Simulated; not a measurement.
**ThGe2 (AlB2 type): equation of state**

The task here is to estimate one member of a computed series from the others.

Computed with an electronic-structure code (DFT PBEsol, scalar-relativistic, plane waves, PAW, unless a step's input says otherwise).

3 further runs of the same task are left out: 1 that didn't finish, 2 set aside as unsound or not needed.

**The structure to begin with**

The structure is hexagonal, space group P6/mmm (No. 191). The conventional cell has a = 4.378 Å, b = 4.378 Å, c = 3.997 Å, α = 90.00°, β = 90.00°, γ = 120.00°. Th (site symmetry 6/mmm) has 12 Ge at 3.22 Å as nearest neighbours. Ge (site symmetry -6m2) has 3 Ge at 2.53 Å as nearest neighbours.

As a file:

```
CELL_PARAMETERS angstrom
4.37795 0.00000 0.00000
-2.18898 3.79142 0.00000
0.00000 0.00000 3.99722
ATOMIC_POSITIONS crystal
Th 0.00000 0.00000 0.00000
Ge 0.33333 0.66667 0.50000
Ge 0.66667 0.33333 0.50000
```

An earlier run at PBEsol left this cell at 22.116 Å³/atom and 0.00 GPa (8×8×8 mesh).

Volume factors to run: 0.980, 1.020, 0.960, 1.040.

Set-up of the first run:

input.yaml

```yaml
crystal:
  lattice:
    - [4.3485691878, 0.0, 0.0]
    - [-2.1742845939, 3.7659713868, 0.0]
    - [0.0, 0.0, 3.9703931319]
  atoms:
    - { symbol: Th, position: [0.0, 0.0, 0.0] }
    - { symbol: Ge, position: [0.3333333333, 0.6666666667, 0.5] }
    - { symbol: Ge, position: [0.6666666667, 0.3333333333, 0.5] }
basis:
  ecutwfc: 420
  ecutrho_ratio: 4
kpoints:
  mp_grid: { grid: [8, 8, 8] }
hamiltonian:
  xc: pbesol
scf:
  occupations: { method: gaussian, width: 0.05 }
output:
  forces: true
  stress: true
  eigenvalues: true
relax:
  f_tol: 0.01
  max_steps: 40
  cell: { stress_tol: 0.1, fix: [volume] }
```

Launch:

```console
dft run input.yaml --threads 4 --pin off --max-ram 4096MiB --backend cpu --events-out ev --progress --plain --runs-dir out
```

Among the steps run: Scaling the volume by 0.980; Scaling the volume by 1.020; Volume × 0.960; Scaling the volume by 1.040.

One of the session's tables, all rows but one given; the rest of the session is left out.

It belongs to the step «Energy and pressure against volume». 

```
volume (Å³/atom)  energy (meV/atom)  pressure (GPa)
          21.232              11.49            4.23
          21.674               2.85            2.01
          22.116               0.00            0.00
          22.558                  ?               ?
          23.001               9.85           -3.50
```

Estimate the missing values for volume (Å³/atom) = 22.558.

Worked estimate for «energy (meV/atom)». A straight line through the neighbours (22.116, 0.00) and (23.001, 9.85) gives 0.00 + (9.85 − 0.00) × (22.558 − 22.116) / (23.001 − 22.116) = 4.92; a parabola fitted to 3 rows on both sides gives 2.33.

The run gave: energy (meV/atom): 2.50; pressure (GPa): -1.84. In «energy (meV/atom)» the line misses by +2.42 and the parabola by -0.17.

Wall times with 3 atoms in the input, where recorded: PBEsol fixed-volume relaxation (4 runs), 4.9 to 7 s each; PBEsol single point, 10 s. They ran on 4 threads of Arm Neoverse N1. Each time covers all that its run computed. The hosts were shared with other jobs. The program was a development build.
